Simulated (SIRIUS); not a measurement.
ZrO:

```
CELL_PARAMETERS angstrom
1.82664 -2.91885 0.00000
1.82664 2.91885 0.00000
0.00000 0.00000 2.61994
ATOMIC_POSITIONS crystal
Zr 0.00000 0.00000 0.00000
O 0.50000 0.50000 0.00000
```

The cell was built by a generator and needn't be a form met in nature.

Base run:

| Quantity | Value |
| --- | --- |
| Program | SIRIUS 7.10.0 |
| Functional | PBEsol |
| Potentials or basis | PseudoDojo 0.4.1 PBE standard (scalar relativistic) |
| Cutoff | 1152 eV |
| Density cutoff | 4606 eV |
| k mesh | 6 × 6 × 7 |
| Occupations | fermi-dirac, width 0.05 eV |
| Spin | no spin polarisation |

Its results: band gap on the k mesh none (metal or under the smearing width); pressure 60.4 GPa.

Question: After a change of settings the same cell gave: band gap on the k mesh none (metal or under the smearing width); pressure 71.8 GPa. Which change was it?
A. functional from PBEsol to LDA; libxc names from ["XC_GGA_X_PBE_SOL", "XC_GGA_C_PBE_SOL"] to ["XC_LDA_X", "XC_LDA_C_PW"]
B. functional from PBEsol to PW86PBE; libxc names from ["XC_GGA_X_PBE_SOL", "XC_GGA_C_PBE_SOL"] to ["XC_GGA_X_PW86", "XC_GGA_C_PBE"]
C. functional from PBEsol to SG4; libxc names from ["XC_GGA_X_PBE_SOL", "XC_GGA_C_PBE_SOL"] to ["XC_GGA_X_SG4", "XC_GGA_C_SG4"]
D. functional from PBEsol to AM05; libxc names from ["XC_GGA_X_PBE_SOL", "XC_GGA_C_PBE_SOL"] to ["XC_GGA_X_AM05", "XC_GGA_C_AM05"]

Answer: B.

Caveats: the pressure on the cell as given is tens of GPa; the potentials were made for another functional, which shifts forces and pressure.

Timing: 11 timed runs behind this (inputs of 2 atoms) took 51 to 58 s of wall time each (median 52 s), on one thread of Arm Neoverse V1. Among them: SG4 single point, 51 s; LDA single point, 51 s; PW86PBE single point, 51 s; PBEsol single point, 52 s; PBE single point, 52 s; AM05 single point, 52 s. Each time covers all that its run computed. The hosts were shared with other jobs, which can slow a run.
